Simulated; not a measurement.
Computed with an electronic-structure code, DFT PBE, scalar-relativistic, plane waves, PAW. Several structures of LuPd2O2 were relaxed, and the powder pattern of one of them was computed from 10° to 70° in 2θ (λ = 1.5406 Å; lines under 1 % are left out).

Cu Kα1 powder pattern (kinematic, no thermal factors).
```csv
2θ (°),relative intensity
21.03,9
23.31,7
29.54,84
36.54,2
38.26,100
42.27,44
47.67,4
48.82,3
58.32,57
58.75,2
61.31,14
65.58,2
66.38,5
69.51,15
```

Question: Which structure gives it?
A. Space group P-3m1 (No. 164), trigonal, a = 3.311 Å, c = 7.687 Å. Lu has 6 O at 2.22 Å, 6 Lu at 3.31 Å and 6 Pd at 3.51 Å; around Pd lie 3 Pd at 2.63 Å, 3 O at 2.64 Å, 6 Pd at 3.31 Å and 3 Lu at 3.51 Å; O is surrounded by 3 Lu at 2.22 Å and 3 Pd at 2.64 Å.
B. Space group I4/mmm (No. 139), tetragonal, a = 4.273 Å, c = 8.443 Å. Lu is surrounded by 4 O at 2.14 Å, 2 Pd at 2.85 Å and 8 Pd at 3.32 Å; Pd is surrounded by 4 O at 2.54 Å, 1 Pd at 2.73 Å, 1 Lu at 2.85 Å and 4 Lu at 3.32 Å; around O lie 2 Lu at 2.14 Å and 4 Pd at 2.54 Å.
C. Space group P4/mmm (No. 123), tetragonal, a = 3.172 Å, c = 8.177 Å. Lu has 4 O at 2.24 Å and 8 Pd at 3.15 Å; Pd is surrounded by 1 O at 1.88 Å, 1 O at 2.21 Å and 4 Lu at 3.15 Å; O on its first site is surrounded by 2 Pd at 2.21 Å and 4 Lu at 2.24 Å; 1 more site not described.
D. Space group Immm (No. 71), orthorhombic, a = 3.186 Å, b = 5.681 Å, c = 7.994 Å. Lu is surrounded by 4 O at 2.17 Å, 8 Pd at 3.04–3.17 Å and 2 Lu at 3.19 Å; around Pd lie 4 O at 2.53 Å, 1 Pd at 2.81 Å, 2 O at 2.98 Å, 4 Lu at 3.04–3.17 Å and 2 Pd at 3.19 Å; O has 2 Lu at 2.17 Å and 4 Pd at 2.53 Å.

Answer: B. Its strongest line, at 2θ = 38.26°, has d = λ/(2 sin θ) = 2.350 Å and is the (1 0 3) reflection of the conventional I4/mmm cell with a = 4.273 Å, c = 8.443 Å. The others have their strongest lines at 33.3° (A); 35.8° (C); 39.5° (D).

The cells needn't be stable.
